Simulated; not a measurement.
Theory: DFT PBE, scalar-relativistic, plane waves, PAW. All cells share a 420 eV cutoff and Γ-centred k meshes spaced at most about 0.3 Å⁻¹ (about 0.25 or finer for metals, 2π included). No spin polarisation.

Temperature and zero-point effects are left out.

Compare these two cells of Be3Te, each relaxed at this level.

A.

```xyz
8
Lattice="4.1078 0.0000 0.0000 -2.0539 3.5575 0.0000 0.0000 0.0000 7.9673" Properties=species:S:1:pos:R:3 pbc="T T T"
Be    2.0539    0.0000    0.0000
Be   -1.0270    1.7787    0.0000
Be    1.0270    1.7787    0.0000
Be    0.0000    0.0000    3.9837
Be    0.0000    0.0000    6.9965
Be    0.0000    0.0000    0.9708
Te    0.0000    2.3716    2.5679
Te    2.0539    1.1858    5.3994
```

B.

```xyz
8
Lattice="4.1121 0.0000 0.0000 -2.0560 3.5611 0.0000 0.0000 0.0000 8.9927" Properties=species:S:1:pos:R:3 pbc="T T T"
Be    0.6953    3.5398    8.1346
Be    3.4132    1.1677    0.8581
Be    0.6618    1.1891    8.1346
Be    1.3607    0.0214    0.8581
Be   -1.3572    2.3934    8.1346
Be    1.3942    2.3720    0.8581
Te    0.0000    2.3741    2.8104
Te    2.0560    1.1870    6.1823
```

Problem. Which would you expect to be lower, and how large is the difference?

Solution. B is lower, by 90 meV/atom. A has space group P-3m1 (No. 164), 14.6 Å³/atom and no gap on its mesh; B has space group P-3 (No. 147), 16.5 Å³/atom and no gap. Counting Be atoms around Te (those within 1.25 times the shortest such distance or 1.15 times the sum of covalent radii, 1.27 where that leaves under three; the shortest distance is added where it exceeds 1.18 times the sum of covalent radii), A has Te 9 from 2.8 Å and B has Te 3. Even the lower one lies +0.18 eV/atom against the reference forms of the elements (uncorrected), so neither is stable at this level. In A, Be on a site of symmetry 2/m is surrounded by 4 Be at 2.05 Å, 4 Be at 2.27 Å and 2 Te at 2.83 Å; around Be on a site of symmetry -3m lie 6 Te at 2.76 Å and 2 Be at 3.01 Å; Te is surrounded by 9 Be at 2.76–2.86 Å; 1 more site not described. In B, Be is surrounded by 3 Be at 2.19–2.21 Å, 6 Be at 2.35–2.41 Å and 1 Te at 2.40 Å; Te has 3 Be at 2.40 Å. Both come from invented guesses. The lowest form computed isn't among them: it has space group P3 (No. 143), 15.2 Å³/atom and lies 152 meV/atom below the best shown.

Spin–orbit coupling, which can matter for Te, is left out. Cells relaxed within their symmetry can be saddle points. Some structure types and database cells were kept out of the candidates from the start, so a known form may be missing.
